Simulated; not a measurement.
## Order or clustering in the alloy of CdTe and CdSe, share of CdSe 0.750

Calculated with an electronic-structure code (density functional theory, PAW, plane waves); no spin–orbit coupling unless a column names it. Zincblende supercells of 64 atoms, Cd32Te8Se24, each with another arrangement on the 32 mixed sites. Volume and atoms (shape held) were relaxed with PBEsol at the single k point (¼, ¼, ¼) without its symmetry partners; HSE06 is a single point at the single k point (¼, ¼, ¼) without its symmetry partners. A random alloy has 0.375 of its neighbour pairs on the mixed sites unlike.

```tsv
cell	made as	unlike share, first neighbours	second neighbours
A	random	0.365	0.292
B	quasirandom	0.375	0.458
C	unlike neighbours preferred	0.469	0.208
D	random	0.375	0.292
E	clustered	0.312	0.375
```

Problem. Which arrangement is likely lowest, and does the alloy prefer like or unlike neighbours?

Solution. PBEsol: A and E (a tie); HSE06: A and E (a tie).

```tsv
cell	PBEsol (meV per atom above the lowest)	HSE06 (meV per atom above the lowest)	volume per atom (Å³)
A	0.0	0.0	29.54
B	0.6	0.7	29.54
C	0.3	0.3	29.55
D	0.3	0.3	29.54
E	0.2	0.2	29.54
```

By PBEsol the spread is 0.04 eV for the cell, 5 meV per atom of the rarer kind; kT is 26 meV at 300 K and 86 meV at 1000 K. No preference is resolved: the spread is small.

One sample of each arrangement in one small cell. Such cells bear on short-range order within one coherent crystal, not on whether the alloy separates into two; ordered cells could also gain by a change of shape or angles that was held.

Timing: 10 timed runs behind this (inputs of 64 atoms) took 6.5 to 67 s of wall time each (median 36 s), on one NVIDIA GB200 GPU, with 8 threads of Arm Neoverse V2. Launch command: `dft run in.yaml --threads 8 --pin off --max-ram 118750MiB --runs-dir r --events-out ev --progress --plain --backend cuda --devices 0, --max-vram 170GiB`. The hosts were shared, and the program was a development build.
